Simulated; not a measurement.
input.yaml

```yaml
crystal:
  lattice:
    - [2.5104530523, 0.0, 0.0]
    - [-1.2552265261, 2.1741161183, 0.0]
    - [0.0, 0.0, 4.1257137958]
  atoms:
    - { symbol: Ni, position: [0.3333333333, 0.6666666667, 0.25], spin: 0.629 }
    - { symbol: Ni, position: [0.6666666667, 0.3333333333, 0.75], spin: 0.629 }
hamiltonian:
  xc: lda
  pseudopotentials:
    kind: paw
    paw:
      Ni: "pseudopotentials/Ni.paw"
basis:
  ecutwfc: 420
  fft_grid_basis: typed
kpoints:
  mp_grid: { grid: [17, 17, 9], shift: [0, 0, 0] }
magnetization:
  spin_polarized: true
scf:
  occupations: { method: fermi_dirac, width: 0.05 }
  lower_state_search: "off"
output:
  stress: true
```

Output

```
Warning: the record states the generating functional pbe (its physics header spells it `PBE`), which answers neither for hamiltonian.xc's functional nor for the lda family's — results may be inconsistent (PPs are generated against a specific XC)
Engine: dft, x86_64-unknown-linux-gnu
Pseudopotentials: kind: paw
Pseudopotential: Ni, paw, valence charge 18, recommended cutoff 420 eV (normal) 
Functional definition: SPW92
  exchange = slater_x
  correlation = pw_c
Crystal: 2 atoms, lattice volume = 22.518 Å³
Basis set: ecut = 420 eV, 427 PW (Γ)
Bands: 23, of which v1, the nominal top of the filled ones, is band 18 counted from 1 (17 counted from 0)
Symmetry: 24 space group operations
Space group: P63/mmc (ITA 194), of the structure as read, at distance tolerance 2.8e-5 Å
Magnetic group: BNS 194.263 (UNI 1493), of the structure as read, at distance tolerance 2.8e-5 Å
k-points: 165 of 2601
Non-local potential: Ni, projectors of the file, l = 0: 3, l = 1: 2, l = 2: 3, l = 3: 1
PAW form: soft (Blöchl's): semilocal exchange-correlation on the pseudo side does not see the compensation charge
PAW frozen core: Ni, regenerated for the run's functional, and the local potential with it (the file was generated under x = pbe(κ = 0.804, μ = 0.2195149727645171), c = pbe(β = 0.06672455060314922))
PAW one-centre angular grid: Ni, 590 points (default); XC on 64 Gauss nodes
Initial density: superposition of atomic densities (chi_scale 0.1, normalization cell)
Starting moments: Σ|m| = 1.258 μB on 2 of 2 sites
Initial wavefunctions: pseudopotential atomic-orbital guess
Functional: x = slater, c = lda
iter 1 solved again at ethr=1.23e-4 eV; its pass at ethr=3.10e-3 eV (dr2=4.42e-2 eV) is discarded
SCF iter   1: F=—  HF=-11546.514524 eV  |F-HF|=—  |Δ(HF+E_count)|=         —  Δρ=2.26e-2 (↑2.26e-2 ↓9.20e-3)  dr2=4.41e-2  dr2_m=4.38e-2  M=1.213 μB ∫|m|=1.261 μB  β_m=1.00  ethr=1.23e-4  ⟨swp⟩=1.0  Hψ=38404  notcnv=0
SCF iter   2: F=—  HF=-11546.518716 eV  |F-HF|=—  |Δ(HF+E_count)|=   4.19e-3  Δρ=1.08e-2 (↑1.08e-2 ↓4.08e-3)  dr2=2.82e-2  dr2_m=3.45e-3  M=1.219 μB ∫|m|=1.313 μB  β_m=1.00  ethr=1.23e-4  ⟨swp⟩=2.1  Hψ=9257  notcnv=0
SCF iter   3: F=—  HF=-11546.519129 eV  |F-HF|=—  |Δ(HF+E_count)|=   4.13e-4  Δρ=3.04e-3 (↑2.22e-3 ↓3.04e-3)  dr2=8.98e-4  dr2_m=7.49e-4  M=1.232 μB ∫|m|=1.338 μB  β_m=1.00  ethr=7.84e-5  ⟨swp⟩=2.2  Hψ=14918  notcnv=0
SCF iter   4: F=—  HF=-11546.526077 eV  |F-HF|=—  |Δ(HF+E_count)|=   6.95e-3  Δρ=3.39e-3 (↑1.06e-3 ↓3.39e-3)  dr2=1.02e-3  dr2_m=6.03e-4  M=1.248 μB ∫|m|=1.360 μB  β_m=1.00  ethr=2.50e-6  ⟨swp⟩=2.4  Hψ=14305  notcnv=0
SCF iter   5: F=—  HF=-11546.532852 eV  |F-HF|=—  |Δ(HF+E_count)|=   6.78e-3  Δρ=1.41e-3 (↑1.20e-3 ↓1.41e-3)  dr2=1.08e-4  dr2_m=3.14e-4  M=1.259 μB ∫|m|=1.376 μB  β_m=1.00  ethr=2.50e-6  ⟨swp⟩=2.0  Hψ=15174  notcnv=0
SCF iter   6: F=—  HF=-11546.535486 eV  |F-HF|=—  |Δ(HF+E_count)|=   2.63e-3  Δρ=1.34e-3 (↑5.67e-4 ↓1.34e-3)  dr2=7.92e-5  dr2_m=1.85e-4  M=1.267 μB ∫|m|=1.388 μB  β_m=1.00  ethr=3.00e-7  ⟨swp⟩=2.0  Hψ=12211  notcnv=0
SCF iter   7: F=—  HF=-11546.537331 eV  |F-HF|=—  |Δ(HF+E_count)|=   1.84e-3  Δρ=8.29e-4 (↑6.09e-4 ↓8.29e-4)  dr2=8.12e-6  dr2_m=1.06e-4  M=1.274 μB ∫|m|=1.397 μB  β_m=1.00  ethr=2.20e-7  ⟨swp⟩=2.0  Hψ=13555  notcnv=0
SCF iter   8: F=—  HF=-11546.538465 eV  |F-HF|=—  |Δ(HF+E_count)|=   1.13e-3  Δρ=7.81e-4 (↑7.81e-4 ↓3.17e-4)  dr2=2.91e-5  dr2_m=6.15e-5  M=1.278 μB ∫|m|=1.404 μB  β_m=0.30  ethr=2.26e-8  ⟨swp⟩=2.0  Hψ=13599  notcnv=0
Mixer restart at iter 8: flushing history
spin-set hold released at iteration 8 (site moments contracting): the magnetisation degrees of freedom join the quasi-Newton model from the next iteration; the mixer history was flushed
SCF iter   9: F=—  HF=-11546.539385 eV  |F-HF|=—  |Δ(HF+E_count)|=   9.20e-4  Δρ=8.15e-4 (↑8.14e-4 ↓8.15e-4)  dr2=4.30e-8  dr2_m=1.37e-4  M=1.282 μB ∫|m|=1.409 μB  β_m=0.58  ethr=2.78e-10  ⟨swp⟩=3.2  Hψ=33201  notcnv=0
SCF iter  10: F=—  HF=-11546.540623 eV  |F-HF|=—  |Δ(HF+E_count)|=   1.24e-3  Δρ=1.98e-3 (↑1.98e-3 ↓8.47e-4)  dr2=9.69e-4  dr2_m=6.75e-5  M=1.291 μB ∫|m|=1.424 μB  β_m=0.53  ethr=1.19e-10  ⟨swp⟩=6.6  Hψ=39135  notcnv=0
SCF iter  11: F=—  HF=-11546.540445 eV  |F-HF|=—  |Δ(HF+E_count)|=   1.78e-4  Δρ=1.35e-3 (↑1.40e-4 ↓1.35e-3)  dr2=2.11e-4  dr2_m=1.04e-4  M=1.296 μB ∫|m|=1.431 μB  β_m=0.57  ethr=1.19e-10  ⟨swp⟩=4.1  Hψ=26034  notcnv=0
SCF iter  12: F=—  HF=-11546.540440 eV  |F-HF|=—  |Δ(HF+E_count)|=   4.37e-6  Δρ=4.57e-4 (↑5.87e-5 ↓4.57e-4)  dr2=2.16e-5  dr2_m=1.29e-5  M=1.296 μB ∫|m|=1.432 μB  β_m=0.78  ethr=1.19e-10  ⟨swp⟩=3.1  Hψ=20525  notcnv=0
SCF iter  13: F=—  HF=-11546.540440 eV  |F-HF|=—  |Δ(HF+E_count)|=   3.04e-7  Δρ=7.28e-5 (↑8.39e-6 ↓7.28e-5)  dr2=5.81e-7  dr2_m=3.09e-7  M=1.296 μB ∫|m|=1.432 μB  β_m=0.71  ethr=1.19e-10  ⟨swp⟩=3.1  Hψ=18601  notcnv=0
SCF iter  14: F=-11546.540440 eV  HF=-11546.540440 eV  |F-HF|=3.95e-9  |Δ(HF+E_count)|=   1.84e-8  Δρ=6.64e-6 (↑5.94e-7 ↓6.64e-6)  dr2=5.06e-9  dr2_m=2.23e-9  M=1.296 μB ∫|m|=1.432 μB  ethr=1.19e-10  ⟨swp⟩=2.4  Hψ=28304  notcnv=0
SCF 1 converged in 14 iterations: F = -11546.540440 eV  dr2 = 5.06e-9
SCF converged after 14 iterations
Magnetization: 1.2959 μB (18.6479 up, 17.3521 down)
Absolute magnetization: 1.4336 μB (∫|ρ↑−ρ↓|, with the PAW one-centre terms)
Spin contamination: 0.0101 ħ² per cell (⟨S²⟩ above its minimum at these occupations)
Per-site moments (μB) at R_I (Å): [(0.6778128396224495, 1.035561884073754), (0.6778128396224499, 1.035561884073754)]
Free energy (F): -11546.540440 eV
Harris-Foulkes:  -11546.540440 eV  (|F-HF|=3.95e-9)
Internal energy: -11546.503968 eV  (E = F + TS)
E sigma→0 (E₀):  -11546.522204 eV
Entropy (-TS):   -0.036472 eV (-18.236 meV/atom)
Fermi energy:    16.971987 eV
--- Per-component energies (eV) ---
  E_band       = -600.995196
  E_kinetic    = 564.283428
  E_local      = -6991.603377  (includes V_loc(G=0)·N_el)
  E_nonlocal   = 1277.563891
  E_hartree    = 2908.899177
  E_xc         = -168.303469
  E_vxc        = -217.854352  (∫ρ·V_xc dr)
  E_paw        = -3126.244452  (= ΣΔE_a)
  E_vpaw       = -1051.191530  (= ΣTr[D̂ρ^β])
  E_aug_tail   = 0.000801  (compensation charges beyond the density's cutoff)
  E_ewald      = -6011.968207
  E_core_change = 0.868241  (= ΣΔE_core)
  E_smearing   = -0.036472  (= −TS)
  E_closure    = -0.000000  (closes the sum)
  Σ components = -11546.540440   (vs F -11546.540440, Δ=0.00e0)
--- Stress (GPa, compression-positive) ---
      -21.401752       0.000000       0.000000
        0.000000     -21.401752       0.000000
        0.000000       0.000000     -21.755173
  P = ⅓ Tr σ = -21.5196 GPa (-215.196 kbar)
```

Cost: the run behind this (2 atoms in its input) took 4.1 s on 2 threads (processor not recorded). The program was a development build.
